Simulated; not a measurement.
LaMg3: formation energy and pressure against volume per atom

All results are calculated. Plane-wave density functional theory, PAW datasets, Gaussian smearing 0.05 eV: one cell in which all forces lie under 0.002 eV/angstrom; stress (xx yy zz yz xz xy) and pressure positive in compression; site moments are of spin alone; formation energy from the elements run alike, uncorrected.

Cell of the first row (space group Fm-3m, No. 225):
```
LaMg3
1.0
      0.0000     3.6838     3.6838
      3.6838     0.0000     3.6838
      3.6838     3.6838     0.0000
La Mg
1 3
Direct
  0.00000 0.00000 0.00000
  0.50000 0.50000 0.50000
  0.25000 0.25000 0.25000
  0.75000 0.75000 0.75000
```

Settings of every row: paw set soft_2; functional PBE; spin treatment none; moment partition spheres; spin axis none; wave cutoff 420 eV; k mesh 8x8x8; SCF start atoms; lower state search light; symmetry use detected.

Atom first moment, atom hubbard u: 0 on all atoms.

| row | volume per atom (Å³) | formation energy (eV per atom) | pressure (GPa) |
| --- | --- | --- | --- |
| 1 | 24.995 | -0.1238 | 2.348 |
| 2 | 25.392 | -0.1288 | 1.653 |
| 3 | 25.921 | -0.1328 | 0.799 |
| 4 | 26.45 | -0.1342 | 0.022 |
| 5 | 26.556 | -0.1342 | -0.126 |
| 6 | 26.979 | ? | ? |
| 7 | 27.508 | -0.1298 | -1.329 |
| 8 | 28.302 | -0.121 | -2.186 |
| 9 | 29.095 | -0.1082 | -2.928 |

Question: what formation energy and pressure should row 6 give?

Worked fit of formation energy. Take u = (V_r/V)^(2/3) − 1 with V_r = 26.503 Å³ an atom, which is twice the finite (Eulerian) strain; such expansions in the strain, on which the Birch-Murnaghan equation of state is built, carry the rest volume and the bulk modulus. The shown rows have u = 0.03983, 0.02896, 0.01491, 0.00134, -0.00133, -0.02451, -0.04284, -0.06031. Least squares give formation energy = −0.1342 − 0.0103 × u + 6.878 × u² − 1.69 × u³ eV per atom; a parabola predicts inner rows, each left out in turn, worse (root mean square 6e-05 against 3e-05 eV per atom). All shown rows lie on it to the printed digit. The withheld row has u = -0.0118, so the fit gives −0.1342 − 0.0103 × (-0.0118) + 6.878 × (-0.0118)² − 1.69 × (-0.0118)³ = -0.1331 eV per atom.

The calculation gave -0.1331 eV per atom. The fit meets it to the printed digit.

Worked fit of pressure. Take u = (V_r/V)^(2/3) − 1 with V_r = 26.503 Å³ an atom, which is twice the finite (Eulerian) strain; such expansions in the strain, on which the Birch-Murnaghan equation of state is built, carry the rest volume and the bulk modulus. The shown rows have u = 0.03983, 0.02896, 0.01491, 0.00134, -0.00133, -0.02451, -0.04284, -0.06031. Least squares give pressure = −0.0522 + 55.168 × u + 126.5 × u² + 39 × u³ GPa; a parabola predicts inner rows, each left out in turn, worse (root mean square 0.0014 against 0.00066 GPa). The rows lie off it by 0.000, 0.000, 0.000, 0.000, -0.001, 0.000, 0.001, 0.000. The pressure vanishes at u = 0.0009, or V = 26.47 Å³ an atom, and there the bulk modulus at fixed shape and fractions is B = −V dP/dV = (2/3)(1 + u) dP/du = 37 GPa. The withheld row has u = -0.0118, so the fit gives −0.0522 + 55.168 × (-0.0118) + 126.5 × (-0.0118)² + 39 × (-0.0118)³ = -0.686 GPa.

The calculation gave -0.685 GPa. The fit lies 0.001 GPa (0.019 % of the column's range) below it, one unit of the last digit.

Run times: 9 timed runs behind this (PBE single point; inputs of 4 atoms) took 2.7 to 37 s of wall time each (median 3.3 s), on 2 threads of Intel Xeon Platinum 8259CL (Skylake/Cascade Lake). Launch command: `dft run input.yaml --threads 2 --pin off --max-ram 2662MiB --backend cpu --events-out ev --progress --plain --runs-dir out`. The hosts were shared with other jobs. The program was a development build.
